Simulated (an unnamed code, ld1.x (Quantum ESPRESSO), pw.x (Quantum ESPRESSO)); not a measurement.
## From atom to crystal: TM potential for Hf

* Element: Hf (Z = 72)
* Generator: ld1.x (Quantum ESPRESSO) 7.5
* Type: norm-conserving Troullier–Martins (Kleinman–Bylander form)
* Functional: PBEsol
* Relativity: scalar-relativistic
* Frozen core: [Xe] 4f14
* Valence charge: 4
* Reference configuration: 5d2 6s2 6p0
* Partial waves: 6s (bound): rc 2.55 bohr; 6p (bound, empty): rc 3.65 bohr; 5d (bound): rc 2.85 bohr
* Local potential: all-electron potential smoothed inside 2.40 bohr (lloc = -2)
* Core correction: a·sin(br)/r model core inside 2.15 bohr

Atomic tests: cutoffs needed: 18 Ry and 25 Ry (the cutoffs (Ry, on a coarse ladder) from which the occupation-weighted sum of valence levels, in a spherical-Bessel basis at the reference potential, stays within 10 and 1 mRy of its value at 400 Ry); ghost test: no extra level below or beside the all-electron valence levels (s, p, d, f tested) (spherical-Bessel basis up to 400 Ry, 20 bohr box); largest excitation error: -268 meV (all-electron minus pseudo) for 5d1 6s0 6p0, out of 7 test configurations.

Crystal test: fcc Hf in pw.x 7.5, no spin, 13³ k-points, Fermi–Dirac smearing 0.01 Ry, cutoffs 50/200 Ry. The reference is all-electron LAPW (unnamed code) with the same functional, mesh and smearing; V0 and B0 come from Birch–Murnaghan fits to the pressures at five volumes. Errors are pseudo minus all-electron; Δ is the rms difference of the E(V) curves that follow from these fits, minima aligned, over ±6 % about the mean V0. Mesh and smearing are coarse, so the numbers serve the comparison and aren't converged zero-temperature values; the lattice is a test structure that the element need not adopt.

```csv
V (Å³/atom),P all-electron (GPa),P pseudo (GPa)
20.541,6.17,3.22
21.081,2.98,0.17
21.622,0.13,-2.56
22.163,-2.43,-5.01
22.703,-4.73,-7.22
```

All-electron: a0 = 4.424 Å (V0 = 21.65 Å³/atom), B0 = 107.7 GPa.

Pseudopotential: mean pressure error (GPa): -2.70; a0 (Å): 4.387; a0 error (%): -0.83; B0 error (%): +4.0; Δ (meV/atom): 12.8. The largest radius (3.65 bohr) exceeds half the bond length (2.95 bohr), so the spheres overlap, which is one possible source of error among others. This is a poor potential for the solid. The logarithmic derivative shows an extra or strongly shifted pseudo pole above the reference energy (s near 0.97 Ry).

**Question.** At the middle volume, how do free energy and pressure move when the wave cutoff is lowered (ecutrho kept at four times it)?

**Answer.**

```csv
cutoff (Ry),shift of F (meV/atom),shift of P (GPa)
22,+15.4,-0.84
30,+1.6,+0.00
40,+0.5,-0.01
```

The run at the middle volume (84 k-points, 7 iterations) took about 8.8 s on one core of a shared host (Neoverse-V1, 32 threads, 247 GiB, load 14).
